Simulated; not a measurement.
Relaxing ytterbium (simple cubic)

The calculation used an electronic-structure code, DFT, revPBE, plane waves (420 eV) with PAW, scalar-relativistic. (PAW data from PBE, frozen cores regenerated.)

k-point mesh 9×9×9, Fermi-Dirac smearing 0.1 eV, no spin polarisation. Cell and atoms relax.

Starting structure:

```yaml
crystal:
  lattice:
    - [3.5458978789, 0.0, 0.0]
    - [0.0, 3.5458978789, 0.0]
    - [0.0, 0.0, 3.5458978789]
  atoms:
    - { symbol: Yb, position: [0.0, 0.0, 0.0] }
hamiltonian:
  xc: revpbe
  pseudopotentials:
    kind: paw
    paw:
      Yb: "pseudopotentials/Yb.paw"
basis:
  ecutwfc: 420
  fft_grid_basis: typed
kpoints:
  mp_grid: { grid: [9, 9, 9], shift: [0, 0, 0] }
magnetization:
  spin_polarized: false
scf:
  occupations: { method: fermi_dirac, width: 0.1 }
relax:
  max_steps: 60
  f_tol: 0.01
  cell: {}
output:
  write_density: true
  write_potential: true
  elf: true
  volumetric_format: npy
```

Question: What cell does the relaxation end in?

Answer: Pm-3m with a = 3.483 Å; 42.26 Å³ per atom against 44.58 at the start (-5.2 %).

Question: How much energy does the relaxation gain?

Answer: 3.3 meV per atom.

Path of the relaxation (the plane waves are chosen anew near the end, which can shift the energy a little):

```json
{"step": "0", "E − E(final) (meV/atom)": "3.29", "V (Å³/atom)": "44.584", "P (GPa)": "-0.45", "max force (eV/Å)": "0.000"}
{"step": "1", "E − E(final) (meV/atom)": "1.67", "V (Å³/atom)": "43.992", "P (GPa)": "-0.34", "max force (eV/Å)": "0.000"}
{"step": "2", "E − E(final) (meV/atom)": "-0.58", "V (Å³/atom)": "42.263", "P (GPa)": "0.03", "max force (eV/Å)": "0.000"}
{"step": "3", "E − E(final) (meV/atom)": "0.00", "V (Å³/atom)": "42.263", "P (GPa)": "0.01", "max force (eV/Å)": "0.000"}
```

Time and hardware: the revPBE relaxation behind this needed 3.3 s of wall time on 2 threads of Arm Neoverse V1. The host was shared, so the time is rough. The program was a development build.
